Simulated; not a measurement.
Method: DFT PBE, scalar-relativistic, plane waves, PAW, and for the lanthanide a 4f-in-core norm-conserving potential. Settings: cutoff 660 eV, Γ-centred meshes spaced at most about 0.3 Å⁻¹, and about 0.25 Å⁻¹ or finer for metals (2π included), Gaussian smearing. No spin polarisation.

Energies over the elements count from the elements' standard structures at the same level, with no fitted energy shifts.

Temperature and zero-point effects are left out. Only the structures computed here compete, so a lower one can exist. An odd number of valence electrons (the lanthanide is held trivalent, its 4f shell in the core) allows no gap without spin; another valence of the lanthanide, a larger cell or a magnetic state could open one. The reference form of C is held partly by dispersion forces, which this level lacks.

A search for NdC2 gave 7 distinct relaxed structures. Coordination counts C atoms around Nd (those within 1.25 times the shortest such distance or 1.15 times the sum of covalent radii, 1.27 where that leaves under three; a plus sign parts nearer from farther groups). Cells relaxed within their symmetry can be saddle points.

Task: Which structure of NdC2 came out lowest?

Result: The one with the CaC2 type, space group I4/mmm (No. 139), reached from: ErAu2 type (I4/mmm). It has a = 3.841 Å, c = 6.458 Å, 15.9 Å³/atom, no gap on the mesh. Nd has 2 C at 2.58 Å and 8 C at 2.79 Å; C is surrounded by 1 C at 1.30 Å, 1 Nd at 2.58 Å and 4 Nd at 2.79 Å. Its energy over the elements is −0.12 eV/atom. It is a structure that the Crystallography Open Database (COD) lists.

```
CELL_PARAMETERS angstrom
-1.92045 1.92045 3.22924
1.92045 -1.92045 3.22924
1.92045 1.92045 -3.22924
ATOMIC_POSITIONS crystal
Nd 0.00000 0.00000 0.00000
C 0.60032 0.60032 0.00000
C 0.39968 0.39968 0.00000
```

Task: How much higher is the F-43m structure with 15.4 Å³/atom and coordination Nd 4+6 (reached from: random cell)?

Result: 1.80 eV/atom. It has no gap on its mesh.

Task: How much higher is the P6/mmm structure with 12.1 Å³/atom and coordination Nd 12 (reached from: HfBe2 type (P6/mmm))?

Result: 1.09 eV/atom. It has the AlB2 type. It has no gap on its mesh.

Some candidate types were left out of the draw beforehand, so a known form may be missing.

The lanthanide is trivalent by construction, without f bands, f moments or other valences. The reference runs of the other elements, and any phases without the lanthanide, used 420 eV, which shifts energies against them by under 10 meV/atom. The lanthanide's reference is the lowest of its hcp, dhcp and fcc cells.
